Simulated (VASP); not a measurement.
# Au: nudged elastic band

Au, slab, 28 atoms in the cell. RPBE, nudged elastic band; PAW potentials Au (PBE set).

Path: a Au adatom on Au(100) takes the place of a surface atom, which moves up to the diagonal hollow site; Moving images: 1.

## Input

INCAR.step1:
```
SYSTEM = Au
ALGO = Normal ; EDIFF = 1E-6
EDIFFG = -0.02 ; ENCUT = 250
GGA = RP ; IBRION = 2
ISIF = 2 ; ISMEAR = 1
KPAR = 2 ; LASPH = .TRUE.
LCHARG = .FALSE. ; LREAL = .FALSE.
LWAVE = .FALSE. ; NELM = 100
NSW = 100 ; POTIM = 0.5
PREC = Normal ; SIGMA = 0.1
```

INCAR.step3, as INCAR.step1 but for:
```
- EDIFFG = -0.02
- IBRION = 2
- ISIF = 2
- NSW = 100
- POTIM = 0.5
+ EDIFFG = -0.05
+ IBRION = 1
+ IMAGES = 1
+ NSW = 200
+ POTIM = 0.3
+ SPRING = -5
```

KPOINTS:
```
k-points
0
Gamma
  2 2 1
```

00/POSCAR:
```
Au
1.0
    8.6337737983      0.0000000000      0.0000000000
    0.0000000000      8.6337737983      0.0000000000
    0.0000000000      0.0000000000     19.2400000000
Au
28
Selective dynamics
Direct
    0.0000000000      0.0000000000      0.3118503119  F F F
    0.3333333333      0.0000000000      0.3118503119  F F F
    0.6666666667      0.0000000000      0.3118503119  F F F
    0.0000000000      0.3333333333      0.3118503119  F F F
    0.3333333333      0.3333333333      0.3118503119  F F F
    0.6666666667      0.3333333333      0.3118503119  F F F
    0.0000000000      0.6666666667      0.3118503119  F F F
    0.3333333333      0.6666666667      0.3118503119  F F F
    0.6666666667      0.6666666667      0.3118503119  F F F
    0.1666666667      0.1666666667      0.4269101620  T T T
    0.4992636086      0.1666666667      0.4275413138  T T T
    0.8340697247      0.1666666667      0.4275413138  T T T
    0.1666666667      0.4992636086      0.4275413138  T T T
    0.4990728264      0.4990728264      0.4290962596  T T T
    0.8342605069      0.4990728264      0.4290962596  T T T
    0.1666666667      0.8340697247      0.4275413138  T T T
    0.4990728264      0.8342605069      0.4290962596  T T T
    0.8342605069      0.8342605069      0.4290962596  T T T
    0.9956966590      0.9956966590      0.5455387492  T T T
    0.3376366743      0.9956966590      0.5455387492  T T T
    0.6666666667      0.0011528709      0.5440534098  T T T
    0.9956966590      0.3376366743      0.5455387492  T T T
    0.3376366743      0.3376366743      0.5455387492  T T T
    0.6666666667      0.3321804624      0.5440534098  T T T
    0.0011528709      0.6666666667      0.5440534098  T T T
    0.3321804624      0.6666666667      0.5440534098  T T T
    0.6666666667      0.6666666667      0.5435822086  T T T
    0.1666666667      0.1666666667      0.6418469203  T T T
```

01/POSCAR:
```
Au
1.0
    8.6337737983      0.0000000000      0.0000000000
    0.0000000000      8.6337737983      0.0000000000
    0.0000000000      0.0000000000     19.2400000000
Au
28
Selective dynamics
Direct
    0.0000000000      0.0000000000      0.3118503119  F F F
    0.3333333333      0.0000000000      0.3118503119  F F F
    0.6666666667      0.0000000000      0.3118503119  F F F
    0.0000000000      0.3333333333      0.3118503119  F F F
    0.3333333333      0.3333333333      0.3118503119  F F F
    0.6666666667      0.3333333333      0.3118503119  F F F
    0.0000000000      0.6666666667      0.3118503119  F F F
    0.3333333333      0.6666666667      0.3118503119  F F F
    0.6666666667      0.6666666667      0.3118503119  F F F
    0.1669913983      0.1669913983      0.4274750788  T T T
    0.4995948865      0.1670716776      0.4274485605  T T T
    0.8331361871      0.1665987965      0.4277164515  T T T
    0.1670716776      0.4995948865      0.4274485605  T T T
    0.4996744650      0.4996744650      0.4274750832  T T T
    0.8335303820      0.5000646276      0.4277164521  T T T
    0.1665987965      0.8331361871      0.4277164515  T T T
    0.5000646276      0.8335303820      0.4277164521  T T T
    0.8333143945      0.8333143945      0.4287624427  T T T
    0.9956263590      0.9956263590      0.5439013738  T T T
    0.3395544181      0.9898232378      0.5426974870  T T T
    0.6667835663     -0.0001170543      0.5439062702  T T T
    0.9898232378      0.3395544181      0.5426974870  T T T
    0.4327755681      0.4327755681      0.6012934306  T T T
    0.6768434128      0.3271119713      0.5426974188  T T T
   -0.0001170543      0.6667835663      0.5439062702  T T T
    0.3271119713      0.6768434128      0.5426974188  T T T
    0.6710390106      0.6710390106      0.5439022394  T T T
    0.2338908267      0.2338908267      0.6012933217  T T T
```

02/POSCAR:
```
Au
1.0
    8.6337737983      0.0000000000      0.0000000000
    0.0000000000      8.6337737983      0.0000000000
    0.0000000000      0.0000000000     19.2400000000
Au
28
Selective dynamics
Direct
    0.0000000000      0.0000000000      0.3118503119  F F F
    0.3333333333      0.0000000000      0.3118503119  F F F
    0.6666666667      0.0000000000      0.3118503119  F F F
    0.0000000000      0.3333333333      0.3118503119  F F F
    0.3333333333      0.3333333333      0.3118503119  F F F
    0.6666666667      0.3333333333      0.3118503119  F F F
    0.0000000000      0.6666666667      0.3118503119  F F F
    0.3333333333      0.6666666667      0.3118503119  F F F
    0.6666666667      0.6666666667      0.3118503119  F F F
    0.1675938443      0.1675938443      0.4290962149  T T T
    0.5000000000      0.1674030358      0.4275412557  T T T
    0.8324061557      0.1675938443      0.4290962149  T T T
    0.1674030358      0.5000000000      0.4275412557  T T T
    0.5000000000      0.5000000000      0.4269101011  T T T
    0.8325969642      0.5000000000      0.4275412557  T T T
    0.1675938443      0.8324061557      0.4290962149  T T T
    0.5000000000      0.8325969642      0.4275412557  T T T
    0.8324061557      0.8324061557      0.4290962149  T T T
    1.0000000000      1.0000000000      0.5435821836  T T T
    0.3344862024      1.0000000000      0.5440533663  T T T
    0.6655137976      0.0000000000      0.5440533663  T T T
    1.0000000000      0.3344862024      0.5440533663  T T T
    0.5000000000      0.5000000000      0.6418468958  T T T
    0.6709699788      0.3290300212      0.5455386440  T T T
    0.0000000000      0.6655137976      0.5440533663  T T T
    0.3290300212      0.6709699788      0.5455386440  T T T
    0.6709699788      0.6709699788      0.5455386440  T T T
    0.3290300212      0.3290300212      0.5455386440  T T T
```

POSCAR.step1:
```
Au
1.0
    8.6337737983      0.0000000000      0.0000000000
    0.0000000000      8.6337737983      0.0000000000
    0.0000000000      0.0000000000     19.2400000000
Au
28
Selective dynamics
Direct
    0.0000000000      0.0000000000      0.3118503119  F F F
    0.3333333333      0.0000000000      0.3118503119  F F F
    0.6666666667      0.0000000000      0.3118503119  F F F
    0.0000000000      0.3333333333      0.3118503119  F F F
    0.3333333333      0.3333333333      0.3118503119  F F F
    0.6666666667      0.3333333333      0.3118503119  F F F
    0.0000000000      0.6666666667      0.3118503119  F F F
    0.3333333333      0.6666666667      0.3118503119  F F F
    0.6666666667      0.6666666667      0.3118503119  F F F
    0.1666666667      0.1666666667      0.4176195426  T T T
    0.5000000000      0.1666666667      0.4176195426  T T T
    0.8333333333      0.1666666667      0.4176195426  T T T
    0.1666666667      0.5000000000      0.4176195426  T T T
    0.5000000000      0.5000000000      0.4176195426  T T T
    0.8333333333      0.5000000000      0.4176195426  T T T
    0.1666666667      0.8333333333      0.4176195426  T T T
    0.5000000000      0.8333333333      0.4176195426  T T T
    0.8333333333      0.8333333333      0.4176195426  T T T
    0.0000000000      0.0000000000      0.5233887734  T T T
    0.3333333333      0.0000000000      0.5233887734  T T T
    0.6666666667      0.0000000000      0.5233887734  T T T
    0.0000000000      0.3333333333      0.5233887734  T T T
    0.3333333333      0.3333333333      0.5233887734  T T T
    0.6666666667      0.3333333333      0.5233887734  T T T
    0.0000000000      0.6666666667      0.5233887734  T T T
    0.3333333333      0.6666666667      0.5233887734  T T T
    0.6666666667      0.6666666667      0.5233887734  T T T
    0.1666666667      0.1666666667      0.6128734275  T T T
```

POSCAR.step2:
```
Au
1.0
    8.6337737983      0.0000000000      0.0000000000
    0.0000000000      8.6337737983      0.0000000000
    0.0000000000      0.0000000000     19.2400000000
Au
28
Selective dynamics
Direct
    0.0000000000      0.0000000000      0.3118503119  F F F
    0.3333333333      0.0000000000      0.3118503119  F F F
    0.6666666667      0.0000000000      0.3118503119  F F F
    0.0000000000      0.3333333333      0.3118503119  F F F
    0.3333333333      0.3333333333      0.3118503119  F F F
    0.6666666667      0.3333333333      0.3118503119  F F F
    0.0000000000      0.6666666667      0.3118503119  F F F
    0.3333333333      0.6666666667      0.3118503119  F F F
    0.6666666667      0.6666666667      0.3118503119  F F F
    0.1666666667      0.1666666667      0.4176195426  T T T
    0.5000000000      0.1666666667      0.4176195426  T T T
    0.8333333333      0.1666666667      0.4176195426  T T T
    0.1666666667      0.5000000000      0.4176195426  T T T
    0.5000000000      0.5000000000      0.4176195426  T T T
    0.8333333333      0.5000000000      0.4176195426  T T T
    0.1666666667      0.8333333333      0.4176195426  T T T
    0.5000000000      0.8333333333      0.4176195426  T T T
    0.8333333333      0.8333333333      0.4176195426  T T T
    0.0000000000      0.0000000000      0.5233887734  T T T
    0.3333333333      0.0000000000      0.5233887734  T T T
    0.6666666667      0.0000000000      0.5233887734  T T T
    0.0000000000      0.3333333333      0.5233887734  T T T
    0.5000000000      0.5000000000      0.6128734275  T T T
    0.6666666667      0.3333333333      0.5233887734  T T T
    0.0000000000      0.6666666667      0.5233887734  T T T
    0.3333333333      0.6666666667      0.5233887734  T T T
    0.6666666667      0.6666666667      0.5233887734  T T T
    0.3333333333      0.3333333333      0.5233887734  T T T
```

Commands (each step's output is kept before the next begins):
```
cat potpaw_PBE.64/Au/POTCAR > POTCAR
cp INCAR.step1 INCAR
cp POSCAR.step1 POSCAR
mpirun -np 8 vasp_std > vasp.out
cp POSCAR.step2 POSCAR
mpirun -np 8 vasp_std > vasp.out
# 00 and 02 hold the relaxed ends; the images between are interpolated (pair-distance (IDPP))
cp INCAR.step3 INCAR
mpirun -np 8 vasp_std > vasp.out
```

## Result

- Barrier (eV): 0.222
- Barrier of the reverse step (eV): 0.222
- Energy of the second end over the first (eV): 0.000
- Top of the path (share of its length): 0.50
- Length of the path (Å): 4.30
- Steps of the band: 15
- Ionic steps, all stages: 45
- Electronic steps, all stages: 503

Energy along the relaxed band:

| Image | Distance along the path (Å) | Energy above the first end (eV) | Slope along the path (eV/Å) | Largest force across the path (eV/Å) |
|---|---|---|---|---|
| 0 | 0.000 | 0.000 | relaxed end |  |
| 1 | 2.151 | 0.222 | 0.000 | 0.048 |
| 2 | 4.303 | 0.000 | relaxed end |  |

The slab is face-centred cubic Au(100), in-plane cell 8.63 × 8.63 Å, with 2 × 2 k points.

The two ends have the same energy within 0.01 eV.

Limits: the slab is thin and the surface cell small, so the value carries both errors; a single image in the middle can't show two humps with a dip between them, and says nothing of the springs.

VASP 6.6.1 took 3103 s on 8 cores (Intel Xeon Platinum 8259CL @ 2.50GHz (Skylake/Cascade Lake)), a shared host.
